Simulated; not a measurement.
**Relaxing nickel (diamond)**

Method: DFT, RPBE, plane waves (420 eV) with PAW, scalar-relativistic. (PAW data from PBE, frozen cores regenerated.)

k-point mesh 11×11×11, Fermi-Dirac smearing 0.1 eV, no spin polarisation. Cell and atoms relax.

Starting structure:

```yaml
crystal:
  lattice:
    - [0.0, 2.4534603088, 2.4534603088]
    - [2.4534603088, 0.0, 2.4534603088]
    - [2.4534603088, 2.4534603088, 0.0]
  atoms:
    - { symbol: Ni, position: [0.125, 0.125, 0.125] }
    - { symbol: Ni, position: [0.875, 0.875, 0.875] }
hamiltonian:
  xc: rpbe
  pseudopotentials:
    kind: paw
    paw:
      Ni: "pseudopotentials/Ni.paw"
basis:
  ecutwfc: 420
  fft_grid_basis: typed
kpoints:
  mp_grid: { grid: [11, 11, 11], shift: [0, 0, 0] }
magnetization:
  spin_polarized: false
scf:
  occupations: { method: fermi_dirac, width: 0.1 }
relax:
  max_steps: 60
  f_tol: 0.01
  cell: {}
```

The pressure at the start is 17.4 GPa. By how much does the volume change?

From 14.77 to 17.18 Å³ per atom, 16.3 %. The final cell has a = 5.161 Å.

How much energy does the relaxation gain?

113.5 meV per atom.

Spin polarisation is off here; a magnetic state may lie lower.

The RPBE relaxation behind this (2 atoms in its input) needed 11 s (wall time) on 2 threads of Arm Neoverse N1. The host was shared with other jobs. The program was a development build.
